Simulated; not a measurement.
# Si12BC12Cl3: the cost of one run

Computed with an electronic-structure code (DFT PBE+D3(BJ), scalar-relativistic, plane waves, PAW, unless a step's input says otherwise).

The COD entry's cell or inner coordinates are ideal or old and differ from later refinements, so a difference from it is no clean test against experiment.

2 further runs of the same task are left out: 2 set aside as unsound or not needed.

### Step 1. Starting point

The structure is trigonal, space group P3m1 (No. 156). The conventional cell has a = 3.075 Å, b = 3.075 Å, c = 21.649 Å, α = 90.00°, β = 90.00°, γ = 120.00°. C (site symmetry 3m) is surrounded by 3 Si at 1.88 Å. Si (site symmetry 3m) has 4 C at 1.88 Å as nearest neighbours. Around C (site symmetry 3m) lie 4 Si at 1.87 to 1.88 Å. Si (site symmetry 3m) has 4 C at 1.87 to 1.97 Å as nearest neighbours. C (site symmetry 3m) has 4 Si at 1.85 to 1.97 Å as nearest neighbours. Si (site symmetry 3m) has 3 C at 1.85 Å as nearest neighbours.

As a file:

```
C Si
1.0
     6.15000    0.00000    0.00000
    -3.07500    5.32606    0.00000
     0.00000    0.00000   21.64914
C Si
12 12
Direct
  0.50000 0.00000 0.36953
  0.50000 0.50000 0.36953
  0.00000 0.00000 0.36953
  0.00000 0.50000 0.36953
  0.66667 0.83333 0.48550
  0.66667 0.33333 0.48550
  0.16667 0.83333 0.48550
  0.16667 0.33333 0.48550
  0.83333 0.66667 0.60327
  0.83333 0.16667 0.60327
  0.33333 0.66667 0.60327
  0.33333 0.16667 0.60327
  0.16667 0.83333 0.39852
  0.16667 0.33333 0.39852
  0.66667 0.83333 0.39852
  0.66667 0.33333 0.39852
  0.33333 0.66667 0.51239
  0.33333 0.16667 0.51239
  0.83333 0.66667 0.51239
  0.83333 0.16667 0.51239
  0.50000 0.50000 0.62719
  0.50000 0.00000 0.62719
  0.00000 0.50000 0.62719
  0.00000 0.00000 0.62719
```

Miller indices refer to the conventional cell of the relaxed bulk, F-43m (No. 216): a = 4.349 Å, b = 4.349 Å, c = 4.349 Å, α = 90.00°, β = 90.00°, γ = 90.00°.

It is a (111) slab, 5.6 Å thick as cut, with 16 Å of vacuum, in a 2×2 surface cell; its outer planes are Si (top) and C (bottom). An earlier relaxation, lower half held, gave -10635.4564 eV, work function 4.09 eV (top face), 6.72 eV (bottom face), dipole along +c 0.477 e·Å per cell.

### Step 2. BCl3, donor, over a top (Si) site

input.yaml reads:

```yaml
crystal:
  lattice:
    - [6.1499993385, 0.0, 0.0]
    - [-3.0749996692, 5.3260556604, 0.0]
    - [0.0, 0.0, 26.2741351117]
  atoms:
    - { symbol: C, position: [0.5, 0.0, 0.3044819541] }
    - { symbol: C, position: [0.5, 0.5, 0.3044819541] }
    - { symbol: C, position: [0.0, 0.0, 0.3044819541] }
    - { symbol: C, position: [0.0, 0.5, 0.3044819541] }
    - { symbol: Si, position: [0.1666666667, 0.8333333333, 0.3283716721] }
    - { symbol: Si, position: [0.1666666667, 0.3333333333, 0.3283716721] }
    - { symbol: Si, position: [0.6666666667, 0.8333333333, 0.3283716721] }
    - { symbol: Si, position: [0.6666666667, 0.3333333333, 0.3283716721] }
    - { symbol: C, position: [0.6666666667, 0.8333333333, 0.4000408261] }
    - { symbol: C, position: [0.6666666667, 0.3333333333, 0.4000408261] }
    - { symbol: C, position: [0.1666666667, 0.8333333333, 0.4000408261] }
    - { symbol: C, position: [0.1666666667, 0.3333333333, 0.4000408261] }
    - { symbol: Si, position: [0.3333333333, 0.6666666667, 0.4221955393] }
    - { symbol: Si, position: [0.3333333333, 0.1666666667, 0.4221955393] }
    - { symbol: Si, position: [0.8333333333, 0.6666666667, 0.4221955393] }
    - { symbol: Si, position: [0.8333333333, 0.1666666667, 0.4221955393] }
    - { symbol: C, position: [0.8333333333, 0.6666666667, 0.4970745243] }
    - { symbol: C, position: [0.8333333333, 0.1666666667, 0.4970745243] }
    - { symbol: C, position: [0.3333333333, 0.6666666667, 0.4970745243] }
    - { symbol: C, position: [0.3333333333, 0.1666666667, 0.4970745243] }
    - { symbol: Si, position: [0.5, 0.5, 0.5167848914] }
    - { symbol: Si, position: [0.5, 0.0, 0.5167848914] }
    - { symbol: Si, position: [0.0, 0.5, 0.5167848914] }
    - { symbol: Si, position: [0.0, 0.0, 0.5167848914] }
    - { symbol: B, position: [0.5, 0.5, 0.6838693637] }
    - { symbol: Cl, position: [0.3835190121, 0.2169280866, 0.7171720774] }
    - { symbol: Cl, position: [0.6164809879, 0.7830719134, 0.7171682714] }
    - { symbol: Cl, position: [0.5, 0.5, 0.6172639362] }
basis:
  ecutwfc: 420
kpoints:
  mp_grid: { grid: [3, 3, 1] }
hamiltonian:
  xc: pbe
  dispersion: d3bj
scf:
  occupations: { method: gaussian, width: 0.05 }
output:
  forces: true
  eigenvalues: true
relax:
  adjacent_minimum: "off"
  f_tol: 0.04
  max_steps: 100
  constraints: [{ sites: [0, 1, 2, 3, 4, 5, 6, 7, 8, 9, 10, 11] }]
efield:
  axis: 3
  dipole_correction: true
  ramp_width: 0.04
```

On the command line:

```bash
$ dft run input.yaml --threads 2 --pin off --max-ram 6144MiB --backend cpu --events-out ev --progress --plain --runs-dir out
```

Q: Estimate wall time and peak memory on 2 threads of Intel Xeon Platinum 8375C at 2.90GHz (Ice Lake), shared host.

About 12 min, with a peak of 1.4 GiB.
